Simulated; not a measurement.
# HRh: magnetic states

Aim, for HRh: sweep the held total moment.

Method: DFT PBE, scalar-relativistic, plane waves, PAW.

1 further run of the same task is left out (set aside as unsound or not needed).

### Step 1. Starting point

The structure is cubic, space group Fm-3m (No. 225). Conventional cell: a = 4.025 Å, b = 4.025 Å, c = 4.025 Å, α = 90.00°, β = 90.00°, γ = 90.00°. H (site symmetry m-3m) has 6 Rh at 2.01 Å as nearest neighbours. Rh (site symmetry m-3m) has 6 H at 2.01 Å as nearest neighbours.

As a file:

```
H Rh
1.0
     0.00000    2.01248    2.01248
     2.01248    0.00000    2.01248
     2.01248    2.01248    0.00000
H Rh
1 1
Direct
  0.50000 0.50000 0.50000
  0.00000 0.00000 0.00000
```

Source of the structure: the Materials Project (structure only). It is taken as it stands there.

### Step 2. The base run, which the others are set against

Contents of input.yaml:

```yaml
crystal:
  lattice:
    - [0.0, 2.0124788818, 2.0124788818]
    - [2.0124788818, 0.0, 2.0124788818]
    - [2.0124788818, 2.0124788818, 0.0]
  atoms:
    - { symbol: H, position: [0.5, 0.5, 0.5] }
    - { symbol: Rh, position: [0.0, 0.0, 0.0] }
basis:
  ecutwfc: 420
kpoints:
  mp_grid: { grid: [18, 18, 18] }
hamiltonian:
  xc: pbe
scf:
  occupations: { method: gaussian, width: 0.1 }
output:
  forces: true
  stress: true
  eigenvalues: true
  populations: true
```

Its results, from an earlier run: -3209.3209 eV/atom at zero smearing, pressure 2.54 GPa, largest force 0.000 eV/Å, no gap on the mesh, in 6 SCF cycles and 2.9 s.

### Step 3. Held total moment set to 0 μB

Contents of input.yaml:

```yaml
crystal:
  lattice:
    - [0.0, 2.0124788818, 2.0124788818]
    - [2.0124788818, 0.0, 2.0124788818]
    - [2.0124788818, 2.0124788818, 0.0]
  atoms:
    - { symbol: H, position: [0.5, 0.5, 0.5] }
    - { symbol: Rh, position: [0.0, 0.0, 0.0] }
basis:
  ecutwfc: 420
kpoints:
  mp_grid: { grid: [18, 18, 18] }
hamiltonian:
  xc: pbe
scf:
  occupations: { method: gaussian, width: 0.1 }
  lower_state_search: "off"
output:
  forces: true
  stress: true
  eigenvalues: true
magnetization:
  spin_polarized: true
  initial_magnetization: 0.0
  spin_locking: { lock_magnetization: hard }
```

Launch:

```sh
$ dft run input.yaml --threads 1 --pin off --max-ram 2560MiB --backend cpu --events-out ev --progress --plain --runs-dir out
```

### Step 4. Held total moment: 0.25 μB

input.yaml, as its differences from that of step 3:

```diff
@@ -23,3 +23,3 @@
   spin_polarized: true
-  initial_magnetization: 0.0
+  initial_magnetization: 0.25
   spin_locking: { lock_magnetization: hard }
```

### Step 5. Held total moment: 0.5 μB

input.yaml, as its differences from that of step 4:

```diff
@@ -23,3 +23,3 @@
   spin_polarized: true
-  initial_magnetization: 0.25
+  initial_magnetization: 0.5
   spin_locking: { lock_magnetization: hard }
```

### Step 6. Held total moment: 0.75 μB

input.yaml, as its differences from that of step 5:

```diff
@@ -23,3 +23,3 @@
   spin_polarized: true
-  initial_magnetization: 0.5
+  initial_magnetization: 0.75
   spin_locking: { lock_magnetization: hard }
```

### Step 7. Held total moment set to 1 μB

input.yaml, as its differences from that of step 6:

```diff
@@ -23,3 +23,3 @@
   spin_polarized: true
-  initial_magnetization: 0.75
+  initial_magnetization: 1.0
   spin_locking: { lock_magnetization: hard }
```

### Step 8. Held total moment set to 1.25 μB

input.yaml, as its differences from that of step 7:

```diff
@@ -23,3 +23,3 @@
   spin_polarized: true
-  initial_magnetization: 1.0
+  initial_magnetization: 1.25
   spin_locking: { lock_magnetization: hard }
```

### Step 9. Held total moment: 1.5 μB

input.yaml, as its differences from that of step 8:

```diff
@@ -23,3 +23,3 @@
   spin_polarized: true
-  initial_magnetization: 1.25
+  initial_magnetization: 1.5
   spin_locking: { lock_magnetization: hard }
```

### Step 10. Held total moment: 1.75 μB

input.yaml, as its differences from that of step 9:

```diff
@@ -23,3 +23,3 @@
   spin_polarized: true
-  initial_magnetization: 1.5
+  initial_magnetization: 1.75
   spin_locking: { lock_magnetization: hard }
```

### Step 11. Held total moment set to 2 μB

input.yaml, as its differences from that of step 10:

```diff
@@ -23,3 +23,3 @@
   spin_polarized: true
-  initial_magnetization: 1.75
+  initial_magnetization: 2.0
   spin_locking: { lock_magnetization: hard }
```

(Steps that only read results are left out.)

What results come out of these runs, taken together? Wanted: held moment of lowest energy.

As calculated:

```
                    quantity         value
held moment of lowest energy  0.50 μB/cell
```

**Reading.** The energy is lowest at 0.50 μB per cell on this grid, 1.64 meV/atom under the state without net moment. The pressure climbs by 22.9 GPa from the first to the last point: a larger moment wants a larger cell.

Run times: 10 of the runs behind this (PBE single point; inputs of 2 atoms) took 2.8 to 6 s of wall time each (median 5.7 s), on one thread of Arm Neoverse V1. The hosts were shared, so the times are rough. The program was a development build.
